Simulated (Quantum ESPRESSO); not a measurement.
# CuO (F-43m) in Quantum ESPRESSO: notebook, part 2 of 2

Quantum ESPRESSO 7.5. The steps go on from the part before.

**3. Projected density of states, PBE+U**

Input file pw.in:

```
&CONTROL
  calculation = 'scf'
  prefix = 'pwscf'
  outdir = './tmp'
  pseudo_dir = './pseudo'
  tprnfor = .true.
  tstress = .true.
  disk_io = 'low'
/
&SYSTEM
  ibrav = 0
  nat = 2
  ntyp = 2
  ecutwfc = 55
  ecutrho = 440
  nbnd = 18
  occupations = 'smearing'
  smearing = 'fd'
  degauss = 0.00367493
/
&ELECTRONS
  conv_thr = 4d-10
  electron_maxstep = 120
  mixing_beta = 0.3
/
ATOMIC_SPECIES
Cu    63.5460 Cu.paw.z_11.ld1.psl.v1.0.0-low.upf
O     15.9990 O.pbe-n-kjpaw_psl.0.1.UPF
CELL_PARAMETERS bohr
   0.0000000000    4.3978702825    4.3978702825
   4.3978702825    0.0000000000    4.3978702825
   4.3978702825    4.3978702825    0.0000000000
ATOMIC_POSITIONS bohr
Cu     0.0000000000    0.0000000000    0.0000000000
O      2.1989351412    2.1989351412    2.1989351412
K_POINTS automatic
10 10 10 0 0 0
HUBBARD {atomic}
U Cu-3d 1.0
```

Input file nscf.in:

```
&CONTROL
  calculation = 'nscf'
  prefix = 'pwscf'
  outdir = './tmp'
  pseudo_dir = './pseudo'
  disk_io = 'low'
/
&SYSTEM
  ibrav = 0
  nat = 2
  ntyp = 2
  ecutwfc = 55
  ecutrho = 440
  nbnd = 18
  occupations = 'tetrahedra_opt'
/
&ELECTRONS
  conv_thr = 1d-08
  electron_maxstep = 120
  mixing_beta = 0.3
/
ATOMIC_SPECIES
Cu    63.5460 Cu.paw.z_11.ld1.psl.v1.0.0-low.upf
O     15.9990 O.pbe-n-kjpaw_psl.0.1.UPF
CELL_PARAMETERS bohr
   0.0000000000    4.3978702825    4.3978702825
   4.3978702825    0.0000000000    4.3978702825
   4.3978702825    4.3978702825    0.0000000000
ATOMIC_POSITIONS bohr
Cu     0.0000000000    0.0000000000    0.0000000000
O      2.1989351412    2.1989351412    2.1989351412
K_POINTS automatic
15 15 15 0 0 0
HUBBARD {atomic}
U Cu-3d 1.0
```

Input file projwfc.in:

```
&PROJWFC
  prefix = 'pwscf'
  outdir = './tmp'
  filpdos = 'p'
  Emin = -9
  Emax = 16
  DeltaE = 0.05
/
```

Potentials or basis: SSSP 1.3 efficiency PBE.

The run is started by

```
$ OMP_NUM_THREADS=1 pw.x -in pw.in > pw.out
$ OMP_NUM_THREADS=1 pw.x -in nscf.in > nscf.out
$ OMP_NUM_THREADS=1 projwfc.x -in projwfc.in > projwfc.out
```

pw.out:

```text
This program is part of the open-source Quantum ESPRESSO suite
     for quantum simulation of materials; please cite
         "P. Giannozzi et al., J. Phys.:Condens. Matter 21 395502 (2009);
         "P. Giannozzi et al., J. Phys.:Condens. Matter 29 465901 (2017);
         "P. Giannozzi et al., J. Chem. Phys. 152 154105 (2020);
     in publications or presentations arising from this work. More details at

     file Cu.paw.z_11.ld1.psl.v1.0.0-low.upf: wavefunction(s)  4S 3D renormalized
     file O.pbe-n-kjpaw_psl.0.1.UPF: wavefunction(s)  2P renormalized
     Message from routine setup:
     using ibrav=0 with symmetry is DISCOURAGED, use correct ibrav instead

     G-vector sticks info
     --------------------
     sticks:   dense  smooth     PW     G-vecs:    dense   smooth      PW
     Sum        1159     583    187                26469     9377    1687

     Using Slab Decomposition

     bravais-lattice index     =            0
     lattice parameter (alat)  =       6.2195  a.u.
     unit-cell volume          =     170.1207 (a.u.)^3
     number of atoms/cell      =            2
     number of atomic types    =            2
     number of electrons       =        17.00
     number of Kohn-Sham states=           18
     kinetic-energy cutoff     =      55.0000  Ry
     charge density cutoff     =     440.0000  Ry
     scf convergence threshold =      4.0E-10
     mixing beta               =       0.3000
     number of iterations used =            8  plain     mixing
     Exchange-correlation= SLA  PW   PBX  PBC
                           (   1   4   3   4   0   0   0)
     Hubbard projectors: atomic
     Hubbard parameters of DFT+U (Dudarev formulation) in eV:
     U(Cu-3d) =  1.0000

     Internal variables: lda_plus_u =T, lda_plus_u_kind = 0

     Internal variables: orbital_resolved =F, hub_pot_fix =F, apply_U = F

     celldm(1)=   6.219528  celldm(2)=   0.000000  celldm(3)=   0.000000
     celldm(4)=   0.000000  celldm(5)=   0.000000  celldm(6)=   0.000000

[... 8 lines left out ...]
               b(3) = (  0.707107  0.707107 -0.707107 )

     PseudoPot. # 1 for Cu read from file:
     Cu.paw.z_11.ld1.psl.v1.0.0-low.upf
     Pseudo is Projector augmented-wave + core cor, Zval = 11.0
     Generated using &quot;atomic&quot; code by A. Dal Corso  v.6.3MaX
     Shape of augmentation charge: PSQ
     Using radial grid of 1199 points,  6 beta functions with:
                l(1) =   0
                l(2) =   0
                l(3) =   1
                l(4) =   1
                l(5) =   2
                l(6) =   2
     Q(r) pseudized with 0 coefficients

     PseudoPot. # 2 for O  read from file:
     O.pbe-n-kjpaw_psl.0.1.UPF
[... 112 lines left out ...]
     =================== HUBBARD OCCUPATIONS ===================
     ------------------------ ATOM    1 ------------------------
     Tr[ns(  1)] =   9.24177
     eigenvalues:
       0.887  0.887  0.887  0.980  0.980
     eigenvectors (columns):
      -0.000 -0.000 -0.000  0.550 -0.835
      -0.297  0.643 -0.706 -0.000 -0.000
      -0.388  0.594  0.704 -0.000 -0.000
       0.000  0.000  0.000 -0.835 -0.550
       0.872  0.483  0.074  0.000 -0.000
     occupation matrix ns (before diag.):
[... 74 lines left out ...]
     iteration # 11     ecut=    55.00 Ry     beta= 0.30
     Davidson diagonalization with overlap
     ethr =  3.90E-12,  avg # of iterations =  1.4

     End of self-consistent calculation

     =================== HUBBARD OCCUPATIONS ===================
     ------------------------ ATOM    1 ------------------------
     Tr[ns(  1)] =   9.52556
     eigenvalues:
       0.929  0.929  0.929  0.988  0.988
     eigenvectors (columns):
      -0.000 -0.000 -0.000  0.451 -0.893
      -0.285  0.680 -0.675 -0.000  0.000
      -0.374  0.569  0.732 -0.000 -0.000
       0.000  0.000  0.000 -0.893 -0.451
       0.882  0.461  0.092  0.000 -0.000
     occupation matrix ns (before diag.):
       0.988 -0.000  0.000  0.000  0.000
      -0.000  0.929 -0.000  0.000  0.000
       0.000 -0.000  0.929  0.000  0.000
       0.000  0.000  0.000  0.988 -0.000
       0.000  0.000  0.000 -0.000  0.929

     Number of occupied Hubbard levels =    9.5256

          k = 0.0000 0.0000 0.0000 (  1211 PWs)   bands (ev):

   -11.9586   1.7938   1.7938   1.7938   4.2385   4.2385   7.0010   7.0010
     7.0010   7.2518  20.2135  20.2135  20.2135  26.6340  26.7914  26.7914
    26.7914  28.7131

          k = 0.0707 0.0707-0.0707 (  1203 PWs)   bands (ev):
[... 175 lines left out ...]
   -11.2940   0.7537   2.5395   2.5395   4.0892   4.4458   4.8803   5.1996
     5.1996  12.1635  15.5648  17.7424  20.4781  20.4781  27.3122  32.2061
    33.9197  33.9197

          k = 0.2828 0.1414 0.0000 (  1176 PWs)   bands (ev):

   -11.6891   1.2253   1.9505   1.9853   4.1179   4.3067   5.8059   6.2482
     6.6279   9.7850  17.5748  18.8004  20.5525  22.4792  26.7984  28.8025
    29.5865  31.9020

          k = 0.3536 0.2121-0.0707 (  1176 PWs)   bands (ev):
[... 85 lines left out ...]
   -11.2960   1.2847   1.9736   2.5561   4.1919   4.2399   4.5832   4.8247
     5.6480  13.6313  15.4733  17.2142  18.0048  23.5085  27.8204  29.7807
    31.3375  34.6388

     the Fermi energy is     6.2590 ev

!    total energy              =    -254.66014557 Ry
     total all-electron energy =     -3460.386804 Ry
     estimated scf accuracy    <          2.0E-11 Ry
     smearing contrib. (-TS)   =      -0.00168140 Ry
     internal energy E=F+TS    =    -254.65846418 Ry

     The total energy is F=E-TS. E is the sum of the following terms:
     one-electron contribution =     -56.32332065 Ry
     hartree contribution      =      46.76667151 Ry
     xc contribution           =     -51.88459855 Ry
     ewald contribution        =     -93.87258385 Ry
     Hubbard energy            =       0.01629182 Ry
     one-center paw contrib.   =     -99.36092446 Ry

     convergence has been achieved in  11 iterations

     Forces acting on atoms (cartesian axes, Ry/au):

     atom    1 type  1   force =     0.00000000    0.00000000    0.00000000
     atom    2 type  2   force =     0.00000000    0.00000000   -0.00000000

     Total force =     0.000000     Total SCF correction =     0.000000

     Computing stress (Cartesian axis) and pressure

          total   stress  (Ry/bohr**3)                   (kbar)     P=      -95.77
  -0.00065106   0.00000000  -0.00000000          -95.77        0.00       -0.00
  -0.00000000  -0.00065106  -0.00000000           -0.00      -95.77       -0.00
  -0.00000000  -0.00000000  -0.00065106           -0.00       -0.00      -95.77

=------------------------------------------------------------------------------=
   JOB DONE.
=------------------------------------------------------------------------------=
```

projwfc.out:

```text
This program is part of the open-source Quantum ESPRESSO suite
     for quantum simulation of materials; please cite
         "P. Giannozzi et al., J. Phys.:Condens. Matter 21 395502 (2009);
         "P. Giannozzi et al., J. Phys.:Condens. Matter 29 465901 (2017);
[... 55 lines left out ...]
     Atom #   2: total charge =   6.4562, p =  4.7780, pz=  1.5927, px=  1.5927, py=  1.5927,
     Atom #   2: total charge =   6.4562, d =  0.0000, dz2=  0.0000, dxz=  0.0000, dyz=  0.0000, dx2-y2=  0.0000, dxy=  0.0000,
     Spilling Parameter:   0.0010

=------------------------------------------------------------------------------=
   JOB DONE.
=------------------------------------------------------------------------------=
```

Hardware: 1 thread of Intel Xeon Platinum 8259CL at 2.50GHz (Skylake/Cascade Lake), shared host.

Results:

- Free energy: -3464.8278 eV
- Pressure: -9.6 GPa
- Band gap on the k mesh: none (metal or under the smearing width)
- Loewdin charges: Cu +0.47; O -0.46 e

States per cell in windows of 0.5 eV (zero at the Fermi level; states under -8 eV left out):
| from (eV) | total | Cu#1 d wfc3 | O#2 p wfc2 | Cu#1 p wfc2 | Cu#1 s wfc1 | O#2 s wfc1 |
| --- | --- | --- | --- | --- | --- | --- |
| -8.0 | 0.00 | 0.00 | 0.00 | 0.00 | 0.00 | 0.00 |
| -7.5 | 0.00 | 0.00 | 0.00 | 0.00 | 0.00 | 0.00 |
| -7.0 | 0.00 | 0.00 | 0.00 | 0.00 | 0.00 | 0.00 |
| -6.5 | 0.00 | 0.00 | 0.00 | 0.00 | 0.00 | 0.00 |
| -6.0 | 0.00 | 0.00 | 0.00 | 0.00 | 0.00 | 0.00 |
| -5.5 | 1.49 | 0.28 | 0.90 | 0.15 | 0.14 | 0.01 |
| -5.0 | 0.66 | 0.16 | 0.41 | 0.05 | 0.04 | 0.00 |
| -4.5 | 2.90 | 1.10 | 1.67 | 0.06 | 0.07 | 0.00 |
| -4.0 | 1.01 | 0.30 | 0.65 | 0.05 | 0.00 | 0.00 |
| -3.5 | 0.00 | 0.00 | 0.00 | 0.00 | 0.00 | 0.00 |
| -3.0 | 0.00 | 0.00 | 0.00 | 0.00 | 0.00 | 0.00 |
| -2.5 | 1.84 | 1.78 | 0.03 | 0.03 | 0.00 | 0.00 |
| -2.0 | 2.79 | 2.67 | 0.08 | 0.02 | 0.01 | 0.01 |
| -1.5 | 1.15 | 0.92 | 0.17 | 0.03 | 0.02 | 0.02 |
| -1.0 | 1.38 | 0.94 | 0.35 | 0.05 | 0.02 | 0.02 |
| -0.5 | 1.59 | 0.95 | 0.56 | 0.06 | 0.01 | 0.01 |
| 0.0 | 0.84 | 0.45 | 0.36 | 0.02 | 0.01 | 0.00 |
| 0.5 | 0.16 | 0.08 | 0.08 | 0.00 | 0.00 | 0.00 |
| 1.0 | 0.01 | 0.00 | 0.00 | 0.00 | 0.00 | 0.00 |
| 1.5 | 0.02 | 0.00 | 0.00 | 0.00 | 0.01 | 0.00 |
| 2.0 | 0.04 | 0.00 | 0.01 | 0.01 | 0.01 | 0.01 |
| 2.5 | 0.05 | 0.00 | 0.01 | 0.02 | 0.01 | 0.01 |
| 3.0 | 0.07 | 0.00 | 0.02 | 0.02 | 0.01 | 0.01 |
| 3.5 | 0.09 | 0.00 | 0.02 | 0.03 | 0.02 | 0.02 |
| 4.0 | 0.12 | 0.00 | 0.03 | 0.05 | 0.02 | 0.02 |
| 4.5 | 0.15 | 0.00 | 0.03 | 0.06 | 0.03 | 0.02 |
| 5.0 | 0.19 | 0.00 | 0.04 | 0.08 | 0.04 | 0.03 |
| 5.5 | 0.26 | 0.00 | 0.04 | 0.12 | 0.05 | 0.03 |
| 6.0 | 0.31 | 0.01 | 0.04 | 0.15 | 0.07 | 0.03 |
| 6.5 | 0.29 | 0.01 | 0.04 | 0.15 | 0.06 | 0.02 |
| 7.0 | 0.31 | 0.01 | 0.05 | 0.17 | 0.06 | 0.01 |
| 7.5 | 0.19 | 0.00 | 0.04 | 0.11 | 0.03 | 0.00 |

Eigenvalues of the final occupation matrices:
```tsv
site	spin	trace	eigenvalues
Cu 1 3d	each	4.76	0.93 0.93 0.93 0.99 0.99
```

Caveat: an odd number of electrons without spin polarisation forces a metal; a magnetic or distorted state may lie lower; the run has no spin polarisation; U without spin polarisation on a metal has little footing.

**4. Projected density of states, PBE+U**

pw.in, as its differences from that of step 3:

```diff
@@ -38,2 +38,2 @@
 HUBBARD {atomic}
-U Cu-3d 1.0
+U Cu-3d 2.0
```

nscf.in, as its differences from that of step 3:

```diff
@@ -34,2 +34,2 @@
 HUBBARD {atomic}
-U Cu-3d 1.0
+U Cu-3d 2.0
```

projwfc.in is that of step 3.

The run is started by

```
$ OMP_NUM_THREADS=1 pw.x -in pw.in > pw.out
$ OMP_NUM_THREADS=1 pw.x -in nscf.in > nscf.out
$ OMP_NUM_THREADS=1 projwfc.x -in projwfc.in > projwfc.out
```

Hardware: 1 thread of Intel Xeon Platinum 8259CL at 2.50GHz (Skylake/Cascade Lake), shared host.

Results (log left out):

```
Free energy            : -3464.6120 eV
Pressure               : -9.2 GPa
Band gap on the k mesh : none (metal or under the smearing width)
Loewdin charges        : Cu +0.46; O -0.44 e
```

Levels at points of the mesh, in eV from the Fermi level:
```
             k point  band 7  band 8  band 9  band 10  band 11  band 12
  (0.00, 0.00, 0.00)    0.76    0.76    0.76     1.13    14.11    14.11
 (0.00, 0.00, -0.50)   -1.90    0.00    0.00     6.07     7.85    13.79
(0.00, -0.50, -0.50)   -1.47   -1.11   -1.11     6.06     9.45    11.63
```

States per cell in windows of 0.5 eV (zero at the Fermi level; states under -8 eV left out):
```csv
from (eV),total,Cu#1 d wfc3,O#2 p wfc2,Cu#1 p wfc2,Cu#1 s wfc1,O#2 s wfc1
-8.0,0.00,0.00,0.00,0.00,0.00,0.00
-7.5,0.00,0.00,0.00,0.00,0.00,0.00
-7.0,0.00,0.00,0.00,0.00,0.00,0.00
-6.5,0.00,0.00,0.00,0.00,0.00,0.00
-6.0,0.05,0.01,0.03,0.00,0.01,0.00
-5.5,1.46,0.34,0.85,0.13,0.12,0.01
-5.0,0.72,0.23,0.41,0.04,0.03,0.00
-4.5,2.92,1.18,1.61,0.06,0.06,0.00
-4.0,0.80,0.25,0.51,0.04,0.01,0.00
-3.5,0.00,0.00,0.00,0.00,0.00,0.00
-3.0,0.00,0.00,0.00,0.00,0.00,0.00
-2.5,3.71,3.59,0.06,0.04,0.01,0.00
-2.0,1.07,0.94,0.09,0.02,0.02,0.02
-1.5,1.04,0.76,0.21,0.03,0.02,0.01
-1.0,1.37,0.87,0.41,0.06,0.02,0.01
-0.5,1.50,0.84,0.59,0.05,0.01,0.01
0.0,0.77,0.39,0.35,0.02,0.01,0.00
0.5,0.13,0.06,0.07,0.00,0.00,0.00
1.0,0.00,0.00,0.00,0.00,0.00,0.00
1.5,0.02,0.00,0.00,0.00,0.01,0.00
2.0,0.03,0.00,0.01,0.01,0.01,0.01
2.5,0.05,0.00,0.01,0.02,0.01,0.01
3.0,0.07,0.00,0.02,0.02,0.01,0.01
3.5,0.09,0.00,0.02,0.03,0.02,0.02
4.0,0.11,0.00,0.02,0.04,0.02,0.02
4.5,0.14,0.00,0.03,0.06,0.03,0.02
5.0,0.18,0.00,0.03,0.08,0.03,0.03
5.5,0.24,0.00,0.04,0.11,0.05,0.03
6.0,0.32,0.01,0.04,0.15,0.07,0.03
6.5,0.29,0.01,0.04,0.15,0.07,0.02
7.0,0.30,0.01,0.04,0.16,0.06,0.01
7.5,0.22,0.00,0.04,0.13,0.03,0.00
```

Eigenvalues of the final occupation matrices:
```
   site  spin  trace               eigenvalues
Cu 1 3d  each   4.78  0.93 0.93 0.93 0.99 0.99
```

Caveat: an odd number of electrons without spin polarisation forces a metal; a magnetic or distorted state may lie lower; the run has no spin polarisation; U without spin polarisation on a metal has little footing.

**5. Summary**

```csv
level,U,mixing beta,gap on the mesh (eV),pressure (GPa)
PBE,-,0.5,none,-9.8
PBE+U,Cu d U = 1 eV,0.3,none,-9.6
PBE+U,Cu d U = 2 eV,0.3,none,-9.2
```

Alike in all rows: task projected density of states; potentials or basis SSSP 1.3 efficiency PBE; no spin polarisation; cell as given; k mesh 10 × 10 × 10; cutoff (eV) 748; smearing fermi-dirac 0.05 eV.

Every run on the cell as given and a fine mesh finds a metal. The pressure there spans -9.8 GPa (PBE) to -9.2 GPa (PBE+U); a positive pressure means that this level wants a larger cell, a negative one a smaller.

Caveats: an odd number of electrons without spin polarisation forces a metal; a magnetic or distorted state may lie lower; the run has no spin polarisation; U without spin polarisation on a metal has little footing (some runs); semilocal functionals often make such compounds metallic where correlation or magnetic order opens a gap, which also shifts bond lengths (some runs).

Total energies depend on the potentials used, so only differences within one code and one set of settings carry meaning.
